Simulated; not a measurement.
Level of theory: DFT PBE, scalar-relativistic, plane waves, PAW. Settings: cutoff 420 eV, Γ-centred meshes spaced at most about 0.3 Å⁻¹, and about 0.25 Å⁻¹ or finer for metals (2π included), Gaussian smearing. Spin is collinear in cells that carry moments; the others ran without spin or lost their moments.

Temperature and zero-point effects are left out.

Compare these two cells of ScWSe2O2, each relaxed at this level.

A. (parallel moments up to 0.5 μB)

```
Sc W Se O
1.0
     3.26613    0.00000    0.00000
    -1.63307    2.82855    0.00000
     0.00000    0.00000   16.95206
Sc W Se O
1 1 2 2
Cartesian
  0.0000 1.8857 8.1153
  0.0000 0.0000 2.0941
  0.0000 1.8857 0.3942
  0.0000 1.8857 3.7908
  0.0000 0.0000 9.1413
  0.0000 0.0000 7.0730
```

B. (no moments)

```
Sc W Se O
1.0
     2.93723    0.00000    0.00000
     0.00000    3.01988    0.00000
     0.00000    0.00000   10.39974
Sc W Se O
1 1 2 2
Direct
  0.50000 0.50000 0.10772
  0.50000 0.00000 0.61128
  0.50000 0.50000 0.80334
  0.50000 0.00000 0.34092
  0.00000 0.00000 0.07581
  0.00000 0.50000 0.56093
```

**Question.** Which is lower in energy, and by how much?

**Answer.** A is lower, by 122 meV/atom. A has space group P3m1 (No. 156), 26.1 Å³/atom and no gap on its mesh; B has space group Pmm2 (No. 25), 15.4 Å³/atom and no gap. Counting O or Se atoms around Sc and W (for each partner element, those within 1.25 times its shortest distance or 1.15 times the sum of covalent radii, where it is the nearest in units of that sum or under 1.3), A has Sc 6, W 6 and B has Sc 7, W 7. Their magnetic states differ too, which can make part of the margin. In A, Sc is surrounded by 6 O at 2.15 Å; W has 6 Se at 2.54 Å; around Se on its first site lie 3 W at 2.54 Å; around O on its first site lie 1 O at 2.07 Å and 3 Sc at 2.15 Å; 2 more sites not described. In B, Sc has 4 O at 2.13 Å, 2 Se at 2.86 Å, 4 Sc at 2.94–3.02 Å and 1 Se at 3.17 Å; W has 4 O at 2.17 Å, 2 Se at 2.50 Å, 1 Se at 2.81 Å and 4 W at 2.94–3.02 Å; around Se on its first site lie 2 W at 2.50 Å, 2 O at 2.92 Å, 4 Se at 2.94–3.02 Å and 1 Sc at 3.17 Å; O on its first site is surrounded by 4 Sc at 2.13 Å, 4 O at 2.94–3.02 Å and 2 Se at 3.12 Å; 2 more sites not described. Both come from invented guesses. The lowest form computed isn't among them: it has space group Fmm2 (No. 42), 20.0 Å³/atom and lies 105 meV/atom below the best shown.

Weakly bound directions are ill-defined at this level, which has no dispersion term (P3m1), and this can change margins and order among such cells. These runs have no spin–orbit coupling, which can matter for W. In Pmm2 an odd number of electrons in the primitive cell allows no gap without spin; a larger cell or a magnetic state could open one. A magnetic state wasn't ruled out in cells without spin, among them Pmm2. Another magnetic order may lie lower. Cells relaxed within their symmetry can be saddle points. Some structure types and database cells were kept out of the candidates from the start, so a known form may be missing.
